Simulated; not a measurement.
Level of theory: DFT PBE, scalar-relativistic, plane waves, PAW. Several structures of InSbSeS₂ were relaxed, and the powder pattern of one of them was computed from 10° to 70° in 2θ (λ = 1.5406 Å; lines under 1 % are left out).

Cu Kα1 powder pattern (kinematic, no thermal factors).
```
2θ (°)  relative intensity
 17.39                  52
 26.22                   5
 26.56                   3
 27.99                 100
 31.93                 100
 37.67                  60
 44.42                   6
 44.64                  46
 46.89                  50
 47.78                   4
 50.38                  19
 52.51                  12
 53.95                   7
 54.51                   4
 55.50                  15
 57.85                  17
 59.97                   1
 61.12                   6
 61.64                  14
 66.57                  11
 66.74                  13
```

Task: Which structure gives it?
A. Space group P4/mmm (No. 123), tetragonal, a = 4.923 Å, c = 5.348 Å. In is surrounded by 4 S at 2.46 Å and 2 Se at 2.67 Å; around Sb lie 4 Se at 3.48 Å and 8 S at 3.63 Å; around Se lie 2 In at 2.67 Å and 4 Sb at 3.48 Å; S has 2 In at 2.46 Å, 4 S at 3.48 Å, 4 Sb at 3.63 Å and 4 Se at 3.63 Å.
B. Space group Pmm2 (No. 25), orthorhombic, a = 4.306 Å, b = 5.153 Å, c = 6.302 Å. Around In lie 1 S at 2.38 Å, 2 S at 2.62 Å and 2 Se at 2.75 Å; Sb has 2 Se at 2.75 Å and 2 S at 2.83 Å; Se has 2 Sb at 2.75 Å, 2 In at 2.75 Å and 4 S at 3.40 Å; S on its first site has 2 In at 2.62 Å, 2 Sb at 2.83 Å, 2 S at 3.25 Å and 4 Se at 3.40 Å; 1 more site not described.
C. Space group P3m1 (No. 156), trigonal, a = 3.872 Å, c = 10.188 Å. In is surrounded by 3 S at 2.56 Å and 3 S at 2.82 Å; around Sb lie 3 Se at 2.80 Å and 3 S at 2.99 Å; around Se lie 3 Sb at 2.80 Å; around S on its first site lie 3 In at 2.56 Å; 1 more site not described.

Result: C. Its strongest line, at 2θ = 27.99°, has d = λ/(2 sin θ) = 3.185 Å and is the (1 0 1) reflection of the conventional P3m1 cell with a = 3.872 Å, c = 10.188 Å. The others have their strongest lines at 25.6° (A); 25.0° (B).

The cells needn't be stable.
